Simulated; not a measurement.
## FeCl3 in the ReO3-type structure

The computed numbers are results of PBE+U (U_eff = 4 eV on Fe 3d), scalar-relativistic (collinear spin) in a plane-wave PAW code at 420 eV, Γ-centred 6×6×6 mesh, 0.05 eV Gaussian smearing; PAW files: the program's generated set soft_2.

```cif
data_structure
_symmetry_space_group_name_H-M 'P 1'
_symmetry_Int_Tables_number 1
_cell_length_a 4.8277
_cell_length_b 4.8277
_cell_length_c 4.8277
_cell_angle_alpha 90.000
_cell_angle_beta 90.000
_cell_angle_gamma 90.000
_cell_volume 112.52
loop_
_atom_site_label
_atom_site_type_symbol
_atom_site_fract_x
_atom_site_fract_y
_atom_site_fract_z
_atom_site_occupancy
Fe1 Fe 0.00000 0.00000 0.00000 1
Cl1 Cl 0.50000 0.00000 0.00000 1
Cl2 Cl 0.00000 0.00000 0.50000 1
Cl3 Cl 0.00000 0.50000 0.00000 1
```

The start was a prototype's sites filled with these elements. The Crystallography Open Database lists the compound in space group R-3, so this is a trial structure. The ideal cubic cell shuts out tilts of the octahedra, which such structures often take.

The geometry is fixed. Moments are started on Fe in several ways. q is the propagation vector of an order in a doubled cell, in units of this cell's reciprocal vectors; doubled cells take an equivalent mesh or are counted from a ferromagnetic run in the same cell, unless said otherwise. Energies count from the first row, the state in which the cell was relaxed.

Question: Rank the starts by the energy at which they end, lowest first (meV/atom from the last run of the relaxation).
A. antiparallel, q = (0, 1/2, 1/2)
B. antiparallel, q = (1/2, 1/2, 1/2)
C. ferromagnetic
D. antiparallel, q = (0, 0, 1/2)
E. no spin polarisation

Answer: B (-71.4), A (-53.4), D (-29.0), C (0.0), E (621.4).

```
                            start  largest typed moment (μB)  ΔE (meV/atom)  gap on the mesh (eV)  P (GPa)         final spin moments (μB)
                    ferromagnetic                      4.43*            0.0                  0.09      0.0                Fe 4.03; Cl 0.21
             no spin polarisation                       0.00          621.4                 metal     -2.9                            none
    antiparallel, q = (0, 0, 1/2)                      5.00*          -29.0                  0.21     -0.4  Fe 3.97, -3.97; Cl 0.17, -0.17
  antiparallel, q = (0, 1/2, 1/2)                      5.00*          -53.4                  0.38     -0.7  Fe 3.91, -3.91; Cl 0.13, -0.13
antiparallel, q = (1/2, 1/2, 1/2)                      5.00*          -71.4                  0.47     -0.9                  Fe 3.88, -3.88
```

A star marks runs that didn't start from the typed moments alone: they went on from the state of an earlier run.

The row without spin polarisation prices the pairing of the open shell's electrons, in one of several fillings that the shell can take under U, not a magnetic ordering energy.

Relaxed again in its lowest state, the crystal takes 27.50 Å³/atom against the 28.13 of these rows, with moments up to 3.86 μB, and lies 73 meV/atom under the first row.

Only orders that fit these small cells were tried, so the real crystal's order may be another.

With a Hubbard U or exact exchange the result depends on the state in which the open shell ends, and a lower one can't be excluded. Site moments are of spin, integrated over atomic spheres. A gap on the mesh alone may be smaller, or close, between its points.

Run times: 7 of the runs behind this (inputs of 4 to 8 atoms) needed 4.7 s to 2.2 min of wall time each (median 11 s), on 2 threads of Arm Neoverse V1. Launch command: `dft run input.yaml --threads 2 --pin off --max-ram 2662MiB --backend cpu --events-out ev --progress --plain --runs-dir out`. The hosts were shared, and the program was a development build.
